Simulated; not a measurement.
PbS (honeycomb monolayer) at its r2SCAN geometry, run at 4 levels of theory. Non-magnetic throughout. Whether this structure exists isn't addressed.

The r2SCAN input:
```yaml
crystal:
  lattice:
    - [3.8977385718, 0.0, 0.0]
    - [-1.9488692859, 3.3755406204, 0.0]
    - [0.0, 0.0, 26.6673785928]
  atoms:
    - { symbol: Pb, position: [0.3333333333, 0.6666666667, 0.2805088727] }
    - { symbol: S, position: [0.6666666667, 0.3333333333, 0.334474709] }
  periodic: [true, true, false]
kpoints:
  mp_grid: { grid: [12, 12, 1] }
  band_path:
    path:
      - [0.0, 0.0, 0.0]
      - [0.5, 0.0, 0.0]
      - [0.3333333333, 0.3333333333, 0.0]
      - [-0.125, 0.239583, 0.0]
    npoints: 1
hamiltonian:
  xc: r2scan
scf:
  occupations: { method: fixed }
  n_extra_bands: 4
output:
  forces: true
  stress: true
  eigenvalues: true
```

Main results, then, where recorded, the levels near the gap in eV from the Fermi energy (columns number the bands from 0), one row a point of the path (Γ, M, K, (-1/8, 0.240, 0)):
```
Crystal: 2 atoms, lattice volume = 350.862 Å³
Symmetry: 6 space group operations
Space group: P3m1 (ITA 156)
```
```
Basis set: ecut = 500 eV, 8851 PW (Γ)
Bands: 14, of which v1, the nominal top of the filled ones, is band 10 counted from 1 (9 counted from 0)
k-points: 19 of 144 (time reversal used)
Free energy (F): -12827.448730 eV
Fermi energy:    -6.058322 eV
--- Forces (eV/Å), atoms counted from 1 ---
  atom   1  Pb      0.00000      0.00000    -0.00201
  atom   2  S       0.00000      0.00000      0.00200
--- 2D stress c σ (N/m, compression-positive) ---
       -0.013478       0.000000       0.000000
        0.000000      -0.013478       0.000000
        0.000000       0.000000       0.000000
  P = ½ c Tr σ = -0.0135 N/m
```
```tsv
band_6	band_7	band_8	band_9	band_10	band_11	band_12
-6.468	-0.365	-0.365	-0.112	2.576	5.069	5.774
-7.234	-2.409	-1.357	-0.728	2.829	4.623	5.850
-7.267	-2.906	-1.625	-0.733	3.134	4.660	5.719
-6.513	-1.701	-0.920	0.007	3.378	4.774	5.557
```

r2SCAN gives an indirect gap of 2.57 eV, from k = (-1/8, 0.240, 0) to Γ; the least direct gap is 2.69 eV at Γ.

Task: Another run on the same cell gave
```
Basis set: ecut = 420 eV, 6953 PW (Γ)
Bands: 14, of which v1, the nominal top of the filled ones, is band 10 counted from 1 (9 counted from 0)
k-points: 7 of 36 (time reversal used)
hybrid outer 1: dexx = +5.638e-3 eV, tail = 8.18e-6 eV
hybrid outer 2: dexx = +9.924e-8 eV, tail = 3.23e-9 eV, Δε = 2.01e-3 eV, ΔF = 8.43e-3 eV/Å
Free energy (F): -12813.201735 eV
Fermi energy:    -6.343482 eV
--- Forces (eV/Å), atoms counted from 1 ---
  atom   1  Pb      0.00000      0.00000      0.13492
  atom   2  S       0.00000      0.00000    -0.13487
--- 2D stress c σ (N/m, compression-positive) ---
       -0.084102       0.000000       0.000000
        0.000000      -0.084102       0.000000
        0.000000       0.000000       0.000000
  P = ½ c Tr σ = -0.0841 N/m
```
```tsv
band_6	band_7	band_8	band_9	band_10	band_11	band_12
-6.783	-0.389	-0.389	-0.119	2.918	5.134	6.097
-7.561	-2.583	-1.447	-0.737	3.215	5.063	6.436
-7.575	-3.099	-1.798	-0.710	3.547	5.081	6.257
-6.816	-1.818	-0.978	0.015	3.761	5.191	5.762
```
Which level of theory and mesh gave it?

Result: It is HSE06, judged by the exchange loop and the size of the gap (a near hybrid could fit too), on 6×6×1; the blocks that differ from the first input, but for the band path:
```yaml
kpoints:
  mp_grid: { grid: [6, 6, 1] }
hamiltonian:
  xc: hse06
```
The HSE06 gap is indirect, 2.90 eV (k = (-1/8, 0.240, 0) to Γ), below the direct gap of 3.04 eV at Γ. The mean stress, -0.1 N/m, is small, and the program warns that its thresholds are loose for a hybrid's stress.

HSE06+SOC. Against the first input these blocks differ (the band path and keys that only write files left aside):
```yaml
kpoints:
  mp_grid: { grid: [6, 6, 1] }
hamiltonian:
  xc: hse06
scf:
  occupations: { method: fixed }
  n_extra_bands: 8
magnetization:
  noncollinear: true
  spin_orbit: true
output:
  eigenvalues: true
```

```
Basis set: ecut = 420 eV, 6953 PW (Γ)
Bands: 28, of which v1, the nominal top of the filled ones, is band 20 counted from 1 (19 counted from 0)
k-points: 7 of 36 (time reversal used)
Exchange kernel: α = 0.2500, screened, ω = 0.2079 Å⁻¹, Wigner–Seitz truncation, v(0) = 1046.7013 eV·Å³, q-mesh 6×6×1
hybrid outer 1: dexx = +5.746e-3 eV, tail = 1.16e-5 eV
hybrid outer 2: dexx = +1.895e-7 eV, tail = 1.17e-7 eV, Δε = 1.27e-3 eV
Free energy (F): -12823.740473 eV
Fermi energy:    -6.357333 eV
```
```tsv
band_12	band_13	band_14	band_15	band_16	band_17	band_18	band_19	band_20	band_21	band_22	band_23	band_24	band_25
-6.711	-6.711	-0.635	-0.635	-0.327	-0.327	-0.087	-0.087	2.811	2.811	5.047	5.047	5.665	5.665
-7.479	-7.479	-2.668	-2.668	-1.521	-1.521	-0.710	-0.710	3.156	3.156	5.006	5.006	6.474	6.474
-7.493	-7.480	-3.364	-2.956	-2.039	-1.701	-0.722	-0.685	3.270	3.808	4.674	5.378	6.293	6.328
-6.744	-6.736	-2.046	-1.742	-1.175	-0.913	-0.023	0.023	3.489	3.951	4.527	5.275	5.791	5.973
```

HSE06+SOC gives an indirect gap of 2.79 eV, from k = (-1/8, 0.240, 0) to Γ; the least direct gap is 2.90 eV at Γ.

Task: In the first input these blocks are replaced (the band path and keys that only write files left aside):
```yaml
kpoints:
  mp_grid: { grid: [6, 6, 1] }
hamiltonian:
  xc: pbe0
```
What comes out?

Result:
```
Basis set: ecut = 420 eV, 6953 PW (Γ)
Bands: 14, of which v1, the nominal top of the filled ones, is band 10 counted from 1 (9 counted from 0)
k-points: 7 of 36 (time reversal used)
Exchange kernel: α = 0.2500, full range, Wigner–Seitz truncation, v(0) = 18596.4701 eV·Å³, q-mesh 6×6×1
hybrid outer 1: dexx = +9.044e-3 eV, tail = 1.50e-5 eV
hybrid outer 2: dexx = +4.780e-7 eV, tail = 4.74e-9 eV, Δε = 2.15e-3 eV, ΔF = 1.11e-2 eV/Å
hybrid outer 3: dexx = +7.554e-11 eV, tail = 9.13e-11 eV, Δε = 1.13e-5 eV, ΔF = 3.11e-5 eV/Å
Free energy (F): -12810.346700 eV
Fermi energy:    -6.715987 eV
--- Forces (eV/Å), atoms counted from 1 ---
  atom   1  Pb      0.00000      0.00000      0.15307
  atom   2  S       0.00000      0.00000    -0.15308
--- 2D stress c σ (N/m, compression-positive) ---
       -0.128937       0.000000       0.000000
        0.000000      -0.128937       0.000000
        0.000000       0.000000       0.000000
  P = ½ c Tr σ = -0.1289 N/m
```
```tsv
band_6	band_7	band_8	band_9	band_10	band_11	band_12
-6.831	-0.372	-0.372	-0.127	3.606	5.649	6.579
-7.606	-2.609	-1.446	-0.742	3.922	5.788	7.181
-7.619	-3.135	-1.812	-0.707	4.255	5.810	7.002
-6.861	-1.833	-0.967	0.018	4.465	5.889	6.313
```
PBE0 gives an indirect gap of 3.59 eV, from k = (-1/8, 0.240, 0) to Γ; the least direct gap is 3.73 eV at Γ. The mean stress, -0.1 N/m, is small, and the program warns that its thresholds are loose for a hybrid's stress.

The hybrids run on coarser meshes, which limits their stresses and small splittings of levels.

Totals of different functionals, or with and without spin-orbit coupling, can't be compared.

Only the levels marked +SOC include spin-orbit coupling.

The meshes of the hybrids are coarse, so their gaps aren't converged to the digits shown.

Timing: 7 timed runs behind this (inputs of 2 atoms) took 6.6 to 58 s of wall time each (median 41 s), on 2 threads of AMD EPYC 7R13 (Zen 3), plus one NVIDIA H100 GPU for 5 of the runs. For example: PBE band structure, 6.6 s on 2 threads; r2SCAN single point, 13 s on 2 threads; HSE06 single point, 41 s on one NVIDIA H100 GPU, with 2 threads; r2SCAN relaxation, 48 s on one NVIDIA H100 GPU, with 2 threads; PBE relaxation, 48 s on one NVIDIA H100 GPU, with 2 threads; PBE0 single point, 58 s on one NVIDIA H100 GPU, with 2 threads. Each time covers all that its run computed. The hosts were shared, and the program was a development build.
